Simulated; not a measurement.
**ZnCl2 (CdCl2 (3R octahedral) bulk): optics inputs, tried as typed**

Aim: run 2 optics inputs for ZnCl2 (CdCl2 (3R octahedral) bulk) as typed, and read from each log whether it ends well.

Method: plane waves, PAW; the settings change from run to run, as each input shows.

1 further run of the same task is left out (it didn't finish). Runs told in other sessions of the task aren't counted.

**1. The structure to begin with**

Symmetry: R-3m, No. 166, trigonal system. Conventional cell: a = 3.535 Å, b = 3.535 Å, c = 17.423 Å, α = 90.00°, β = 90.00°, γ = 120.00°. Zn (site symmetry -3m) has 6 Cl at 2.45 Å in its first shell of neighbours. Around Cl (site symmetry 3m) lie 3 Zn at 2.45 Å.

As a file:

```xyz
3
Lattice="1.7677 1.0206 5.8077 -1.7677 1.0206 5.8077 0.0000 -2.0412 5.8077" Properties=species:S:1:pos:R:3 pbc="T T T"
Zn    0.0000    0.0000    0.0000
Cl    0.0000    0.0000    4.4453
Cl    0.0000    0.0000   12.9778
```

Cell and atoms come from an earlier r2SCAN+rVV10 relaxation.

For scale, an earlier run with the standard settings (PBE, 6×6×6, gaussian width 0.1 eV, scissors 0 eV) gave ε∞ 4.13 (xx, yy), 3.89 (zz); tallest peak of ε₂: 8.0 at 6.60 eV.

**2. Input 1**

The input, input.yaml:

```yaml
crystal:
  lattice:
    - [1.7677204186, 1.0205938595, 5.8076937894]
    - [-1.7677204186, 1.0205938595, 5.8076937894]
    - [0.0, -2.041187719, 5.8076937894]
  atoms:
    - { symbol: Zn, position: [0.0, 0.0, 0.0] }
    - { symbol: Cl, position: [0.2551370605, 0.2551370605, 0.2551370605] }
    - { symbol: Cl, position: [0.7448629395, 0.7448629395, 0.7448629395] }
kpoints:
  mp_grid: { grid: [4, 4, 4] }
hamiltonian:
  xc: r2scan
scf:
  occupations: { method: fixed }
output:
  optics:
    e_range: [0, 10]
    de: 0.2
    sigma: 0.03
    scissors: 0.3
    scheme: fermi_dirac
    bands: auto
```

Started as:

```console
> dft run input.yaml --threads 4 --pin off --max-ram 3686MiB --backend cpu --events-out ev --progress --plain --runs-dir out
```

Log:

```text
Warning: RAYON_NUM_THREADS=4 ignored (pool sized by the plan → 4); use --threads N
basis.fft_grid_basis auto: the FFT boxes are laid along the combinations [[1, 0, -1], [0, 1, -1], [0, 0, 1]] of the cell's own vectors, 3.535, 3.535 and 6.156 Å long. The dense box has 27×27×45 points. Along the cell's own vectors, as sized, it would have 45×45×45, 2.78 times as many. Of the 12 symmetry operations that the crystal satisfies within crystal.symmetry.tolerance (time reversal apart; of a slab, those that keep its plane) the dense box along the cell's own vectors carries 12, and the one as laid loses 8 of those. basis.fft_grid_basis: typed keeps the cell's own vectors: state it where this run's energies or levels are differenced outside the engine with another run's, or held beside a run that keeps those vectors.
Engine: dft, x86_64-unknown-linux-gnu
Pseudopotentials: kind: paw
Pseudopotential: Zn, paw, valence charge 12, recommended cutoff 500 eV (meta_gga), Zn.paw
Pseudopotential: Cl, paw, valence charge 7, recommended cutoff 500 eV (meta_gga), Cl.paw
Functional definition: r2SCAN
  parameter k0 = 0.174
  parameter k1 = 0.065
  parameter a1 = 4.9479
  exchange = r2scan_x(k0 = k0, k1 = k1, a1 = a1)
  correlation = r2scan_c
Crystal: 3 atoms, lattice volume = 62.867 Å³
Basis set: ecut = 500 eV, 1617 PW (Γ), FFT grids on a1−a3, a2−a3, a3, exchange–correlation on 108×108×180 points (64 copies of the dense FFT grid, shifted against one another)
Bands: 17, of which v1, the nominal top of the filled ones, is band 13 counted from 1 (12 counted from 0)
Symmetry: 12 space group operations
Space group: R-3m (ITA 166), of the structure as read, at distance tolerance 4.0e-5 Å
k-points: 13 of 64
Non-local potential: Zn, projectors of the file, l = 0: 2, l = 1: 2, l = 2: 3, l = 3: 1
Non-local potential: Cl, projectors of the file, l = 0: 2, l = 1: 2, l = 2: 2
PAW form: soft (Blöchl's): semilocal exchange-correlation on the pseudo side does not see the compensation charge
PAW frozen core: Zn, regenerated for the run's functional (the file was generated under x = pbe(κ = 0.804, μ = 0.2195149727645171), c = pbe(β = 0.06672455060314922))
PAW frozen core: Cl, regenerated for the run's functional (the file was generated under x = pbe(κ = 0.804, μ = 0.2195149727645171), c = pbe(β = 0.06672455060314922))
PAW one-centre angular grid: Zn, 590 points (default); XC on 261 of its mesh's 2673 points in the sphere
PAW one-centre angular grid: Cl, 302 points (default); XC on 160 Gauss nodes
Initial density: superposition of atomic densities (neutral atoms: chi_scale 0, normalization atom), corrected by the library's trained network
Initial wavefunctions: pseudopotential atomic-orbital guess
Functional: x = r2scan, c = r2scan; τ floored in thin density (d = 2e-4 eV/Å³)
SCF iter   1: F=—  HF=-5496.718188 eV  |F-HF|=—  |Δ(HF+E_count)|=         —  Δρ=1.16e-2  dr2=3.87e-2  dr2_τ=9.73e-3  ethr=1.77e-3  ⟨swp⟩=5.0  Hψ=1056  notcnv=0  defer=20
preconditioner: auto → none  [insulator: Δε(μ)=4.991 eV  Ē_g=13.618 eV  n_scr=16 (ndim 8)  ℏωp=23.9 eV  f_vac=0.074  ε∞_Penn≈4.1]
SCF iter   2: F=—  HF=-5496.723530 eV  |F-HF|=—  |Δ(HF+E_count)|=   5.34e-3  Δρ=2.68e-3  dr2=4.18e-3  dr2_τ=2.37e-4  ethr=1.49e-4  ⟨swp⟩=2.0  Hψ=494  notcnv=0  defer=26
SCF iter   3: F=—  HF=-5496.721748 eV  |F-HF|=—  |Δ(HF+E_count)|=   1.78e-3  Δρ=2.55e-3  dr2=1.75e-3  dr2_τ=2.32e-5  ethr=1.61e-5  ⟨swp⟩=2.0  Hψ=390  notcnv=0  defer=26
SCF iter   4: F=—  HF=-5496.721904 eV  |F-HF|=—  |Δ(HF+E_count)|=   1.56e-4  Δρ=8.67e-4  dr2=6.75e-4  dr2_τ=1.73e-5  ethr=6.74e-6  ⟨swp⟩=2.3  Hψ=347  notcnv=0  defer=26
SCF iter   5: F=—  HF=-5496.721766 eV  |F-HF|=—  |Δ(HF+E_count)|=   1.38e-4  Δρ=1.48e-4  dr2=1.21e-5  dr2_τ=2.20e-7  ethr=2.60e-6  ⟨swp⟩=2.2  Hψ=317  notcnv=0  defer=26
SCF iter   6: F=—  HF=-5496.721756 eV  |F-HF|=—  |Δ(HF+E_count)|=   1.07e-5  Δρ=4.06e-5  dr2=9.70e-7  dr2_τ=1.07e-7  ethr=4.64e-8  ⟨swp⟩=2.0  Hψ=304  notcnv=0  defer=2
SCF iter   7: F=—  HF=-5496.721757 eV  |F-HF|=—  |Δ(HF+E_count)|=   1.38e-6  Δρ=9.99e-6  dr2=5.13e-8  dr2_τ=1.40e-9  ethr=3.73e-9  ⟨swp⟩=2.3  Hψ=344  notcnv=0
SCF iter   8: F=—  HF=-5496.721757 eV  |F-HF|=—  |Δ(HF+E_count)|=   3.23e-9  Δρ=1.11e-6  dr2=2.91e-10  dr2_τ=4.15e-11  ethr=1.97e-10  ⟨swp⟩=2.3  Hψ=388  notcnv=0
SCF iter   9: F=-5496.721757 eV  HF=-5496.721757 eV  |F-HF|=9.09e-13  |Δ(HF+E_count)|=  4.27e-10  Δρ=7.87e-8  dr2=2.28e-12  dr2_τ=1.62e-13  ethr=1.00e-12  ⟨swp⟩=3.2  Hψ=940  notcnv=0
SCF 1 converged in 9 iterations: F = -5496.721757 eV  dr2 = 2.28e-12
NSCF: frozen V_eff on 13 k-points
Optics k sum: 0 of 13 k-points
[...]
NSCF: frozen V_eff on 1 k-points
NSCF: frozen V_eff on 1 k-points
NSCF: frozen V_eff on 1 k-points
output.optics: what the bands over the 62 summed would add to eps1, eps2 and the energy-loss function is held between a lower and an upper bound (7 Lanczos steps). eps1, eps2 and their loss function (loss_summed_bands) are given on every row as the summed bands alone make them. Along an axis, on a row where the two bounds hold the loss function to about 1 % of the greater of itself and 0.5 % of |1/eps|, its cell (loss_completed) is given, with the completed eps1 and eps2 that it is formed of (a cell that is left empty reads nan in the table and null in the record). The two bounds hold it so along every axis on all 51 rows up to 10.000 eV. The run works to bound the rows up to 31.535 eV and no higher ones: a peak of the loss function over that energy may be left empty with no warning. To have the run work for it, set output.optics.bands.spectra_wanted_up_to to a higher energy. perfect_screening_sum, loss_f_sum_n_eff and, beside carriers, perfect_screening_limit are those of loss_summed_bands: over the bounded function the two sums would run over rows that are not all bounded, and lack what the bands left out lay past the top of the energy grid. Bounded is said of the bands left out alone, which are those that the basis at basis.ecutwfc holds: it says nothing of that cutoff, of the k-point mesh, of what the sum inside its cells errs by (eps2_relative_error), of the factors of all_electron_strengths, nor of how far the SCF is converged. The bands left out are taken at the k-points, and what their mean over the points' cells stands off that by is in neither bound: the run's estimate of it, which the test of a row counts in, is 0.00 % of |eps| at the most among the values given; where the mean stood off by over 0.5 % the points' spread read 0.1 to 3 times that
SCF converged after 9 iterations
Free energy (F): -5496.721757 eV
Harris-Foulkes:  -5496.721757 eV  (|F-HF|=9.09e-13)
Internal energy: -5496.721757 eV  (E = F + TS)
E sigma→0 (E₀):  -5496.721757 eV
Fermi energy:    2.904482 eV
--- Per-component energies (eV) ---
  E_band       = -50.360296
  E_kinetic    = 452.364172
  E_local      = -2725.531004  (includes V_loc(G=0)·N_el)
  E_nonlocal   = 680.559885
  E_hartree    = 1128.440612
  E_xc         = -330.898521
  E_vxc        = -320.710029  (∫ρ·V_xc dr)
  E_paw        = -3188.648793  (= ΣΔE_a)
  E_vpaw       = -410.431222  (= ΣTr[D̂ρ^β])
  E_aug_tail   = 0.000022  (compensation charges beyond the density's cutoff)
  E_vtau       = 16.506654  (kinetic-family band-sum trace: ∫τ·v_τ [+ j·A + Jᵃ·Aᵃ] dr)
  E_ewald      = -1512.552698
  E_core_change = -0.455432  (= ΣΔE_core)
  E_smearing   = -0.000000  (= −TS)
  E_closure    = 0.000000  (closes the sum)
  Σ components = -5496.721757   (vs F -5496.721757, Δ=0.00e0)
--- Band table (eV; the first three rows and the last of 13) ---
  k-point 0: bands = ["-12.1048", "-11.0619", "-2.3415", "-2.2990", "-2.2990", "-1.8061", "-1.8061", "-0.5691", "2.4415", "2.4415", "2.6719", "2.8256", "2.8256", "7.9452", "10.1300", "12.7311", "12.7311"]
  k-point 1: bands = ["-11.6968", "-10.9558", "-2.2598", "-2.2268", "-2.0266", "-1.9241", "-1.8048", "-0.5581", "0.7013", "1.4484", "1.8021", "2.5976", "2.7488", "9.0666", "11.1761", "12.6791", "13.6919"]
  k-point 2: bands = ["-11.0764", "-10.9971", "-2.3789", "-2.2159", "-2.0419", "-1.7065", "-1.7034", "-0.8098", "-0.4799", "1.0798", "1.2377", "2.1949", "2.6386", "8.5392", "11.2343", "13.0681", "13.2011"]
  k-point 12: bands = ["-11.9565", "-11.2647", "-2.2951", "-2.2951", "-2.1614", "-1.8059", "-1.8059", "0.0635", "1.4011", "2.3519", "2.3519", "2.9045", "2.9045", "8.9711", "10.2870", "12.9441", "12.9441"]
```

Run time: 16 s. Hardware: 4 threads of Intel Xeon Platinum 8375C at 2.90GHz (Ice Lake), shared host; peak memory 0.77 GiB.

optics.tsv begins:

```
# eps_inf(xx yy zz) = 3.692228 3.692228 3.501645
# eps_inf_bands = all
# eps_inf_summed_bands(xx yy zz) = 3.662982 3.662982 3.472302
# eps_inf_completed(xx yy zz) = 3.692228 3.692228 3.501645
# eps2_relative_error = 0.0032
# eps_inf_relative_error = 0.0037
# f_sum_n_eff(xx yy zz) = 16.967629 16.967629 16.956819 of n_electrons = 26.000000
# n_bands = 62
# n_bands_set_by = photon_energy
# valid_up_to_ev = 42.584421
# least_direct_gap_ev = 5.055389e0 at k(fractional) = 0.000000 -0.500000 -0.500000, k_point = 6, channel = 0, bands = 12 13 (counted from 0)
```

The dielectric function from optics.tsv (yy equals xx) (narrow peaks fall between the rows):

```
E (eV)  ε₂ xx  ε₂ zz  ε₁ xx  ε₁ zz
  5.00   0.00   0.00   4.87   4.51
  5.20   0.00   0.00   5.05   4.68
  5.40   0.00   0.00   5.29   4.91
  5.60   0.04   0.14   5.61   5.30
  5.80   0.19   0.43   6.07   5.45
  6.00   0.57   0.62   6.32   5.61
  6.20   0.83   0.82   6.55   5.81
  6.40   1.12   1.17   6.85   6.12
  6.60   1.48   1.70   7.13   5.93
  6.80   1.90   1.73   7.59   6.34
  7.00   2.48   2.40   8.06   6.43
  7.20   3.96   3.09   8.67   6.41
  7.40   5.76   4.54   8.96   6.37
  7.60   9.42   4.12   5.75   3.43
  7.80   5.58   2.70   3.12   3.87
  8.00   4.40   2.15   4.34   4.72
  8.20   5.47   2.96   5.65   5.69
  8.40   6.75   3.76   4.41   5.36
  8.60   6.58   3.91   3.73   5.21
  8.80   7.01   4.25   3.55   5.39
  9.00   8.08   5.04   1.83   5.49
  9.20   7.04   6.16   0.22   5.46
  9.40   5.15   7.15  -1.39   2.22
  9.60   3.38   5.12  -0.06   2.21
  9.80   3.18   5.08   1.01   2.67
 10.00   3.29   4.41   1.62   2.70
```

Tallest peaks of ε₂ (mean of the periodic axes): 7.7 at 7.60 eV, 5.8 at 8.40 eV, 7.1 at 9.00 eV.

**3. Input 2**

input.yaml: that of step 2 with these lines changed.

```diff
@@ -10,3 +10,3 @@
 kpoints:
-  mp_grid: { grid: [4, 4, 4] }
+  mp_grid: { grid: [6, 6, 6] }
 hamiltonian:
@@ -17,7 +17,7 @@
   optics:
-    e_range: [0, 10]
-    de: 0.2
-    sigma: 0.03
-    scissors: 0.3
-    scheme: fermi_dirac
+    e_range: [2, 6]
+    de: 0.05
+    sigma: 0.4
+    scissors: 0
+    scheme: gaussian
     bands: auto
```

Started as:

```console
> dft run input.yaml --threads 4 --pin off --max-ram 3686MiB --backend cpu --events-out ev --progress --plain --runs-dir out
```

Log:

```text
Warning: RAYON_NUM_THREADS=4 ignored (pool sized by the plan → 4); use --threads N
basis.fft_grid_basis auto: the FFT boxes are laid along the combinations [[1, 0, -1], [0, 1, -1], [0, 0, 1]] of the cell's own vectors, 3.535, 3.535 and 6.156 Å long. The dense box has 27×27×45 points. Along the cell's own vectors, as sized, it would have 45×45×45, 2.78 times as many. Of the 12 symmetry operations that the crystal satisfies within crystal.symmetry.tolerance (time reversal apart; of a slab, those that keep its plane) the dense box along the cell's own vectors carries 12, and the one as laid loses 8 of those. basis.fft_grid_basis: typed keeps the cell's own vectors: state it where this run's energies or levels are differenced outside the engine with another run's, or held beside a run that keeps those vectors.
[... 10 set-up lines as earlier in the session ...]
Crystal: 3 atoms, lattice volume = 62.867 Å³
Basis set: ecut = 500 eV, 1617 PW (Γ), FFT grids on a1−a3, a2−a3, a3, exchange–correlation on 108×108×180 points (64 copies of the dense FFT grid, shifted against one another)
Bands: 17, of which v1, the nominal top of the filled ones, is band 13 counted from 1 (12 counted from 0)
[... 2 set-up lines as earlier in the session ...]
k-points: 32 of 216
[... 10 set-up lines as earlier in the session ...]
SCF iter   1: F=—  HF=-5496.730241 eV  |F-HF|=—  |Δ(HF+E_count)|=         —  Δρ=1.16e-2  dr2=3.90e-2  dr2_τ=9.62e-3  ethr=1.77e-3  ⟨swp⟩=4.7  Hψ=2606  notcnv=0  defer=46
preconditioner: auto → none  [insulator: Δε(μ)=4.970 eV  Ē_g=13.578 eV  n_scr=16 (ndim 8)  ℏωp=23.9 eV  f_vac=0.074  ε∞_Penn≈4.1]
SCF iter   2: F=—  HF=-5496.735285 eV  |F-HF|=—  |Δ(HF+E_count)|=   5.04e-3  Δρ=2.67e-3  dr2=4.28e-3  dr2_τ=2.48e-4  ethr=1.50e-4  ⟨swp⟩=2.0  Hψ=1216  notcnv=0  defer=64
SCF iter   3: F=—  HF=-5496.733404 eV  |F-HF|=—  |Δ(HF+E_count)|=   1.88e-3  Δρ=2.54e-3  dr2=1.74e-3  dr2_τ=2.25e-5  ethr=1.65e-5  ⟨swp⟩=2.0  Hψ=960  notcnv=0  defer=64
SCF iter   4: F=—  HF=-5496.733550 eV  |F-HF|=—  |Δ(HF+E_count)|=   1.47e-4  Δρ=8.45e-4  dr2=6.39e-4  dr2_τ=1.71e-5  ethr=6.71e-6  ⟨swp⟩=2.5  Hψ=889  notcnv=0  defer=64
SCF iter   5: F=—  HF=-5496.733416 eV  |F-HF|=—  |Δ(HF+E_count)|=   1.34e-4  Δρ=1.41e-4  dr2=1.01e-5  dr2_τ=2.58e-7  ethr=2.46e-6  ⟨swp⟩=2.1  Hψ=777  notcnv=0  defer=64
SCF iter   6: F=—  HF=-5496.733414 eV  |F-HF|=—  |Δ(HF+E_count)|=   2.28e-6  Δρ=3.77e-5  dr2=7.96e-7  dr2_τ=1.01e-7  ethr=3.90e-8  ⟨swp⟩=2.0  Hψ=749  notcnv=0  defer=1
SCF iter   7: F=—  HF=-5496.733414 eV  |F-HF|=—  |Δ(HF+E_count)|=   7.06e-7  Δρ=8.91e-6  dr2=4.05e-8  dr2_τ=1.28e-9  ethr=3.06e-9  ⟨swp⟩=2.4  Hψ=881  notcnv=0
SCF iter   8: F=—  HF=-5496.733414 eV  |F-HF|=—  |Δ(HF+E_count)|=   3.31e-9  Δρ=1.08e-6  dr2=2.62e-10  dr2_τ=3.91e-11  ethr=1.56e-10  ⟨swp⟩=2.4  Hψ=949  notcnv=0
SCF iter   9: F=-5496.733415 eV  HF=-5496.733415 eV  |F-HF|=4.55e-12  |Δ(HF+E_count)|=  3.48e-10  Δρ=7.53e-8  dr2=2.17e-12  dr2_τ=1.70e-13  ethr=1.00e-12  ⟨swp⟩=2.5  Hψ=2274  notcnv=0
SCF 1 converged in 9 iterations: F = -5496.733415 eV  dr2 = 2.17e-12
NSCF: frozen V_eff on 32 k-points
Optics k sum: 0 of 32 k-points
[...]
NSCF: frozen V_eff on 1 k-points
NSCF: frozen V_eff on 1 k-points
NSCF: frozen V_eff on 1 k-points
output.optics: what the bands over the 67 summed would add to eps1, eps2 and the energy-loss function is held between a lower and an upper bound (6 Lanczos steps). eps1, eps2 and their loss function (loss_summed_bands) are given on every row as the summed bands alone make them. Along an axis, on a row where the two bounds hold the loss function to about 1 % of the greater of itself and 0.5 % of |1/eps|, its cell (loss_completed) is given, with the completed eps1 and eps2 that it is formed of (a cell that is left empty reads nan in the table and null in the record). The two bounds hold it so along every axis on all 81 rows up to 6.000 eV. The run works to bound the rows up to 31.535 eV and no higher ones: a peak of the loss function over that energy may be left empty with no warning. To have the run work for it, set output.optics.bands.spectra_wanted_up_to to a higher energy. perfect_screening_sum, loss_f_sum_n_eff and, beside carriers, perfect_screening_limit are those of loss_summed_bands: over the bounded function the two sums would run over rows that are not all bounded, and lack what the bands left out lay past the top of the energy grid. Bounded is said of the bands left out alone, which are those that the basis at basis.ecutwfc holds: it says nothing of that cutoff, of the k-point mesh, of what the sum inside its cells errs by (eps2_relative_error), of the factors of all_electron_strengths, nor of how far the SCF is converged. The bands left out are taken at the k-points, and what their mean over the points' cells stands off that by is in neither bound: the run's estimate of it, which the test of a row counts in, is 0.00 % of |eps| at the most among the values given; where the mean stood off by over 0.5 % the points' spread read 0.1 to 3 times that
SCF converged after 9 iterations
Free energy (F): -5496.733415 eV
Harris-Foulkes:  -5496.733415 eV  (|F-HF|=4.55e-12)
Internal energy: -5496.733415 eV  (E = F + TS)
E sigma→0 (E₀):  -5496.733415 eV
Fermi energy:    2.911781 eV
--- Per-component energies (eV) ---
  E_band       = -50.416714
  E_kinetic    = 452.285027
  E_local      = -2725.426508  (includes V_loc(G=0)·N_el)
  E_nonlocal   = 680.544920
  E_hartree    = 1128.381632
  E_xc         = -330.884325
  E_vxc        = -320.690382  (∫ρ·V_xc dr)
  E_paw        = -3188.626052  (= ΣΔE_a)
  E_vpaw       = -410.399073  (= ΣTr[D̂ρ^β])
  E_aug_tail   = 0.000022  (compensation charges beyond the density's cutoff)
  E_vtau       = 16.505991  (kinetic-family band-sum trace: ∫τ·v_τ [+ j·A + Jᵃ·Aᵃ] dr)
  E_ewald      = -1512.552698
  E_core_change = -0.455432  (= ΣΔE_core)
  E_smearing   = -0.000000  (= −TS)
  E_closure    = 0.000000  (closes the sum)
  Σ components = -5496.733415   (vs F -5496.733415, Δ=0.00e0)
--- Band table (eV; the first three rows and the last of 32) ---
  k-point 0: bands = ["-12.1095", "-11.0672", "-2.3405", "-2.2975", "-2.2975", "-1.8038", "-1.8038", "-0.5701", "2.4369", "2.4369", "2.6675", "2.8216", "2.8216", "7.9432", "10.1281", "12.7297", "12.7297"]
  k-point 1: bands = ["-11.9158", "-11.0109", "-2.2883", "-2.2555", "-2.1761", "-1.8489", "-1.8126", "-0.5446", "1.4019", "2.0659", "2.0982", "2.6609", "2.7945", "8.8152", "11.0294", "11.9562", "13.2780"]
  k-point 2: bands = ["-11.4544", "-10.9284", "-2.2233", "-2.2114", "-2.0448", "-1.8750", "-1.7677", "-0.6628", "0.1479", "1.0527", "1.5129", "2.4608", "2.6900", "8.8656", "11.3156", "13.2059", "13.7997"]
  k-point 31: bands = ["-11.9612", "-11.2700", "-2.2936", "-2.2936", "-2.1596", "-1.8036", "-1.8036", "0.0614", "1.3974", "2.3472", "2.3472", "2.9005", "2.9005", "8.9689", "10.2849", "12.9427", "12.9427"]
```

Wall time 17 s (4 threads of Intel Xeon Platinum 8375C at 2.90GHz (Ice Lake), shared host); peak memory 0.85 GiB.

optics.tsv begins:

```
# eps_inf(xx yy zz) = 3.777736 3.777736 3.577538
# eps_inf_bands = all
# eps_inf_summed_bands(xx yy zz) = 3.751068 3.751068 3.550827
# eps_inf_completed(xx yy zz) = 3.777736 3.777736 3.577538
# eps2_relative_error = 0.0012
# eps_inf_relative_error = 0.0038
# f_sum_n_eff(xx yy zz) = 17.294960 17.294960 17.287319 of n_electrons = 26.000000
# n_bands = 67
# n_bands_set_by = photon_energy
# valid_up_to_ev = 47.093080
# least_direct_gap_ev = 5.057871e0 at k(fractional) = 0.000000 -0.500000 -0.500000, k_point = 12, channel = 0, bands = 12 13 (counted from 0)
```

The dielectric function from optics.tsv (yy equals xx), one row in 2:

```csv
E (eV),ε₂ xx,ε₂ zz,ε₁ xx,ε₁ zz
4.50,0.00,0.00,4.77,4.43
4.60,0.00,0.00,4.85,4.50
4.70,0.00,0.01,4.94,4.58
4.80,0.01,0.01,5.03,4.67
4.90,0.01,0.03,5.14,4.77
5.00,0.03,0.05,5.26,4.88
5.10,0.05,0.09,5.39,4.99
5.20,0.09,0.15,5.54,5.11
5.30,0.14,0.23,5.69,5.23
5.40,0.22,0.31,5.85,5.35
5.50,0.31,0.42,6.01,5.45
5.60,0.43,0.53,6.17,5.56
5.70,0.56,0.64,6.32,5.66
5.80,0.70,0.77,6.47,5.75
5.90,0.85,0.91,6.61,5.84
6.00,1.01,1.06,6.76,5.92
```

**4. Summary**

```tsv
input	settings	ended	result	time
1	r2SCAN, 4×4×4, fermi-dirac width 0.03 eV, scissors 0.3 eV	converged	ε∞ 3.69 (xx, yy), 3.50 (zz); tallest peak of ε₂: 7.7 at 7.60 eV (peaks narrower than the grid or mesh resolves)	16 s
2	r2SCAN, 6×6×6, gaussian width 0.4 eV, scissors 0 eV	converged	ε∞ 3.78 (xx, yy), 3.58 (zz); tallest peak of ε₂: no peak (range ends at 6.0 eV)	17 s
```

In words: 2 converged. Among the runs without a faulty setting ε∞ spans 3.63 (r2SCAN, scissors 0.3 eV) to 3.71 (r2SCAN, scissors 0 eV); meshes, bands summed and other settings differ too, as the inputs show. These numbers test the settings; they aren't properties of the solid.
